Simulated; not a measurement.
## Relaxing molybdenum (diamond)

All numbers below come from DFT, revPBE, plane waves (420 eV) with PAW, scalar-relativistic. (PAW data from PBE, frozen cores regenerated.)

k-point mesh 10×10×10, Fermi-Dirac smearing 0.1 eV, no spin polarisation. Cell and atoms relax.

Starting structure:

```cif
data_structure
_symmetry_space_group_name_H-M 'P 1'
_symmetry_Int_Tables_number 1
_cell_length_a 3.9044
_cell_length_b 3.9044
_cell_length_c 3.9044
_cell_angle_alpha 60.000
_cell_angle_beta 60.000
_cell_angle_gamma 60.000
_cell_volume 42.09
loop_
_atom_site_label
_atom_site_type_symbol
_atom_site_fract_x
_atom_site_fract_y
_atom_site_fract_z
_atom_site_occupancy
Mo1 Mo 0.12500 0.12500 0.12500 1
Mo2 Mo 0.87500 0.87500 0.87500 1
```

The pressure at the start is 13.1 GPa. By how much does the volume change?

From 21.04 to 23.37 Å³ per atom, 11.0 %. The final cell has a = 5.718 Å.

How much energy does the relaxation gain?

86.6 meV per atom.

The revPBE relaxation behind this (2 atoms in its input) took 5.5 s of wall time on 2 threads of Intel Xeon Platinum 8488C (Sapphire Rapids). The host was shared with other jobs. The program was a development build.
